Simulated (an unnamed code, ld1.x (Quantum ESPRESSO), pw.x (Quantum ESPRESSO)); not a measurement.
# Equation-of-state test of one TM potential (magnesium)

| Quantity | Value |
| --- | --- |
| Element | magnesium (Mg) |
| Generator | ld1.x (Quantum ESPRESSO) 7.5 |
| Type | norm-conserving Troullier–Martins (Kleinman–Bylander form) |
| Functional | PBE |
| Relativity | scalar-relativistic |
| Frozen core | [Ne] |
| Valence charge | 2 |
| Reference configuration | 3s2 3p0 |
| Partial waves | 3s (bound): rc 2.35 bohr; 3p (bound, empty): rc 3.80 bohr |
| Local potential | all-electron potential smoothed inside 2.75 bohr (lloc = -1) |
| Core correction | none |

Crystal test: fcc Mg in pw.x 7.5, no spin, 13³ k-points, Fermi–Dirac smearing 0.01 Ry, cutoffs 35/140 Ry. The lattice is a test structure that the element need not adopt, and mesh and smearing are coarse.

pw.x input:

```
&control
  calculation='scf', prefix='x', pseudo_dir='./', outdir='./tmp', tstress=.true., disk_io='low'
/
&system
  ibrav=0, nat=1, ntyp=1, ecutwfc=35, ecutrho=140, nbnd=8,
  occupations='smearing', smearing='fd', degauss=0.01
/
&electrons
  conv_thr=1e-09, mixing_beta=0.4, electron_maxstep=70
/
ATOMIC_SPECIES
Mg 1.0 Mg.UPF
CELL_PARAMETERS angstrom
  0.00000000 2.26363734 2.26363734
  2.26363734 0.00000000 2.26363734
  2.26363734 2.26363734 0.00000000
ATOMIC_POSITIONS crystal
Mg 0.0000 0.0000 0.0000
K_POINTS automatic
13 13 13 0 0 0
```

```bash
pw.x < Mg.scf.in > Mg.scf.out
```

Question: How does the run end?

Answer: It converges; the pressure is 1.31 GPa against -0.07 GPa from all-electron LAPW. The largest radius (3.80 bohr) exceeds half the bond length (3.02 bohr), so the spheres overlap, which is one possible source of error among others. This is a poor potential for the solid. The log shows:

```
Message from routine setup:
     using ibrav=0 with symmetry is DISCOURAGED, use correct ibrav instead
     lattice parameter (alat)  =       6.0495  a.u.
     unit-cell volume          =     156.5479 (a.u.)^3
     number of electrons       =         2.00
     number of Kohn-Sham states=            8
     kinetic-energy cutoff     =      35.0000  Ry
     charge density cutoff     =     140.0000  Ry
     scf convergence threshold =      1.0E-09
     Exchange-correlation= PBE
     number of k points=    84  Fermi-Dirac smearing, width (Ry)=  0.0100
     iteration #  1     ecut=    35.00 Ry     beta= 0.40
     total energy              =      -1.75857047 Ry
     estimated scf accuracy    <       0.00342925 Ry
     iteration #  2     ecut=    35.00 Ry     beta= 0.40
     total energy              =      -1.75891918 Ry
     estimated scf accuracy    <       0.00125414 Ry
     iteration #  3     ecut=    35.00 Ry     beta= 0.40
     total energy              =      -1.75894997 Ry
     estimated scf accuracy    <       0.00000105 Ry
     iteration #  4     ecut=    35.00 Ry     beta= 0.40
     total energy              =      -1.75895054 Ry
     estimated scf accuracy    <       0.00000034 Ry
     iteration #  5     ecut=    35.00 Ry     beta= 0.40
     the Fermi energy is     3.6520 ev
!    total energy              =      -1.75895054 Ry
     estimated scf accuracy    <          8.5E-11 Ry
     smearing contrib. (-TS)   =      -0.00198059 Ry
     The total energy is F=E-TS. E is the sum of the following terms:
     one-electron contribution =       1.23701413 Ry
     hartree contribution      =       0.00393899 Ry
     xc contribution           =      -0.85428943 Ry
     ewald contribution        =      -2.14363365 Ry
     convergence has been achieved in   5 iterations
          total   stress  (Ry/bohr**3)                   (kbar)     P=       13.13
```

Time and hardware: one of the runs behind this took 0.88 s (wall time) on one thread of Arm Neoverse V1. The host was shared with other jobs, which can slow a run.
